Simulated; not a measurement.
Level of theory: DFT PBE, scalar-relativistic, plane waves, PAW. All cells share a 420 eV cutoff and Γ-centred k meshes spaced about 0.3 Å⁻¹ or finer (0.25 for metals, 2π included). No spin polarisation in the final relaxations.

All energies are static (0 K, no zero-point motion). All come from trial cells, and lower structures may exist.

Question: These unrelaxed guesses for Hf2Zr5B are each relaxed within their symmetry. Order them by the energy at which they end, lowest first.
1.

```
Zr Hf B
1.0
     3.20000    0.00000    0.00000
    -1.60000    2.77128    0.00000
     0.00000    0.00000   18.20000
Zr Hf B
5 2 1
Direct
  0.66667 0.33333 0.21430
  0.33333 0.66667 0.35710
  0.33333 0.66667 0.78570
  0.66667 0.33333 0.64290
  0.00000 0.00000 0.50000
  0.66667 0.33333 0.92860
  0.33333 0.66667 0.07140
  0.00000 0.00000 0.00000
```

2.

```
Zr Hf B
1.0
     3.20000    0.00000    0.00000
    -1.60000    2.77128    0.00000
     0.00000    0.00000   36.90000
Zr Hf B
10 4 2
Direct
  0.00000 0.00000 0.81310
  0.33333 0.66667 0.74350
  0.33333 0.66667 0.60430
  0.66667 0.33333 0.53480
  0.00000 0.00000 0.67390
  0.66667 0.33333 0.39570
  0.33333 0.66667 0.46520
  0.00000 0.00000 0.32610
  0.00000 0.00000 0.18690
  0.66667 0.33333 0.25650
  0.00000 0.00000 0.95230
  0.00000 0.00000 0.04770
  0.66667 0.33333 0.11730
  0.33333 0.66667 0.88270
  0.33333 0.66667 0.00000
  0.66667 0.33333 0.00000
```

3.

```
Zr Hf B
1.0
     3.20000    0.00000    0.00000
    -1.60000    2.77128    0.00000
     0.00000    0.00000   18.20000
Zr Hf B
5 2 1
Direct
  0.00000 0.00000 0.78570
  0.66667 0.33333 0.92860
  0.33333 0.66667 0.07140
  0.00000 0.00000 0.21430
  0.00000 0.00000 0.50000
  0.66667 0.33333 0.64290
  0.33333 0.66667 0.35710
  0.00000 0.00000 0.00000
```

Answer: 2 (ends in P-3m1, 0 meV/atom), 3 (ends in P-3m1, 90 meV/atom), 1 (ends in P-3m1, 106 meV/atom).

Spin–orbit coupling, which can matter for Hf, is left out. Cells relaxed within their symmetry can be saddle points. Some structure types and database cells were kept out of the candidates from the start, so a known form may be missing.

Cost: 6 of the runs behind this (PBE cell relaxation; inputs of 8 to 16 atoms) needed 16 s to 2.2 min of wall time each (median 54 s), on one thread of Intel Xeon 6975P-C (Granite Rapids). Launch command: `dft run input.yaml --threads 1 --pin off --max-ram 2560MiB --backend cpu --events-out ev --progress --plain --runs-dir out`. The hosts were shared, and the program was a development build.
